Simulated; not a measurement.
Relaxed sheet of SnO$_{2}$ (a trial structure of the 1H type), cell area A = 8.271 Å²:

```xyz
3
Lattice="3.0904 0.0000 0.0000 -1.5452 2.6763 0.0000 0.0000 0.0000 32.0000" Properties=species:S:1:pos:R:3 pbc="T T F"
Sn    0.0000    0.0000   16.0000
O     0.0000    1.7842   17.2305
O     0.0000    1.7842   14.7695
```

These are results of DFT PBE+D3(BJ), scalar-relativistic, plane waves, PAW, not measurements. Plane waves to 420 eV, a k mesh through Γ of 12×12×1 on the computed 3-atom cell and Gaussian smearing (0.02 eV); no spin polarisation. No periodic images along c.

Under strain along x with y held, atoms relaxed, stress positive in compression; ΔE is the free energy at this smearing, of which the stress is the derivative:

| strain (%) | σxx (N/m) | σyy (N/m) | ΔE (meV/cell) | thickness (Å) |
| --- | --- | --- | --- | --- |
| -2 | 3.291 | 1.069 | 16.62 | 2.468 |
| +2 | -2.937 | -0.971 | 15.45 | 2.456 |

Q: Which in-plane elastic constants follow from the stresses?

A: Central differences over Δε = 0.04 give C11 = 155.7 N/m from the stress along the strain and C12 = 51.0 N/m from the stress across it. The sheet is hexagonal, so C22 = C11: Poisson's ratio is C12/C11 = 0.33, Young's modulus (C11² − C12²)/C11 = 139 N/m and the shear modulus (C11 − C12)/2 = 52.3 N/m.

Q: Do the energies agree?

A: The second difference [ΔE(−ε) + ΔE(+ε)]/(A·ε²) = (16.62 + 15.45) meV/(8.271 Å² × 0.0004) × 16.02 N/m per eV/Å² = 155.3 N/m should equal C11 = 155.7 N/m; they differ by 0.3 %, so the two routes agree. The stress in compression and in tension differ in size because of the third-order constants.

Q: The unstrained thickness between the outer atoms is 2.461 Å. How does it respond?

A: d ln t/dε = (2.456 − 2.468)/(2.461 × 0.04) = -0.12: the sheet thins as it is stretched, as its bonds turn towards the plane.

The sheet resists in-plane strain mainly by stretching its polar Sn–O bonds, not by folding flat. Were the bonds rigid, their tilt would make the thickness fall by about as large a fraction as the sheet is stretched; the computed response of -0.12 is far weaker. A probable reason is the eclipsed stacking of the 1H form, which sets the two oxygens directly above one another at 2.461 Å, a short contact for oxide ions, so that closed-shell repulsion opposes further thinning. The larger stress in compression than in tension fits the usual anharmonicity of bonds and ionic contacts.

Positive C11 and C11 > C12 mean that the sheet withstands small uniform in-plane strains, but not that it is the preferred structure. Tin(IV) has a filled d shell and so lacks the d-electron stabilisation that favours trigonal-prismatic coordination in some transition-metal dichalcogenides; octahedral coordination, as in rutile SnO$_{2}$, is the natural competitor. Neither the energy relative to such a 1T sheet nor stability against finite-wavelength distortions follows from these elastic constants.

Wall-clock times with 3 atoms in the input, where recorded: PBE+D3(BJ) cell relaxation, 10 s; PBE+D3(BJ) relaxation (3 runs), 33 to 39 s each. They ran on one thread of AMD EPYC 9R45 (Zen 5). Launch command: `dft run input.yaml --threads 1 --pin off --max-ram 2560MiB --backend cpu --events-out ev --progress --plain --runs-dir out`. Each time covers all that its run computed. The hosts were shared with other jobs. The program was a development build.
